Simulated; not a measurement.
## Relaxing scandium (omega (AlB2-type))

All numbers below come from an electronic-structure code, DFT, BLYP, plane waves (420 eV) with PAW, scalar-relativistic. (PAW data from PBE, frozen cores regenerated.)

k-point mesh 7×7×10, Fermi-Dirac smearing 0.1 eV, no spin polarisation. Cell and atoms relax.

Starting structure:

```yaml
crystal:
  lattice:
    - [5.2083761254, 0.0, 0.0]
    - [-2.6041880627, 4.5105860371, 0.0]
    - [0.0, 0.0, 3.1927345649]
  atoms:
    - { symbol: Sc, position: [0.0, 0.0, 0.0] }
    - { symbol: Sc, position: [0.3333333333, 0.6666666667, 0.5] }
    - { symbol: Sc, position: [0.6666666667, 0.3333333333, 0.5] }
hamiltonian:
  xc: blyp
  pseudopotentials:
    kind: paw
    paw:
      Sc: "pseudopotentials/Sc.paw"
basis:
  ecutwfc: 420
  fft_grid_basis: typed
kpoints:
  mp_grid: { grid: [7, 7, 10], shift: [0, 0, 0] }
magnetization:
  spin_polarized: false
scf:
  occupations: { method: fermi_dirac, width: 0.1 }
relax:
  max_steps: 60
  f_tol: 0.01
  cell: {}
```

Question: The pressure at the start is -0.2 GPa. By how much does the volume change?

Answer: From 25.00 to 24.89 Å³ per atom, -0.5 %. The final cell has a = 5.159 Å, c = 3.239 Å (c/a = 0.628).

Question: How much energy does the relaxation gain?

Answer: 2.3 meV per atom.

Path of the relaxation (the plane waves are chosen anew near the end, which can shift the energy a little):

```json
{"step": "0", "E − E(final) (meV/atom)": "2.25", "V (Å³/atom)": "25.002", "P (GPa)": "-0.24", "max force (eV/Å)": "0.000"}
{"step": "1", "E − E(final) (meV/atom)": "0.06", "V (Å³/atom)": "24.883", "P (GPa)": "-0.01", "max force (eV/Å)": "0.000"}
{"step": "2", "E − E(final) (meV/atom)": "-0.01", "V (Å³/atom)": "24.887", "P (GPa)": "-0.02", "max force (eV/Å)": "0.000"}
{"step": "3", "E − E(final) (meV/atom)": "0.00", "V (Å³/atom)": "24.887", "P (GPa)": "-0.02", "max force (eV/Å)": "0.000"}
```

Timing: the BLYP relaxation behind this (3 atoms in its input) needed 8.7 s of wall time on 2 threads of Arm Neoverse V1. The command was `dft run input.yaml --threads 2 --pin off --max-ram 5120MiB --backend cpu --events-out ev --progress --plain --runs-dir out`. The host was shared with other jobs. The program was a development build.
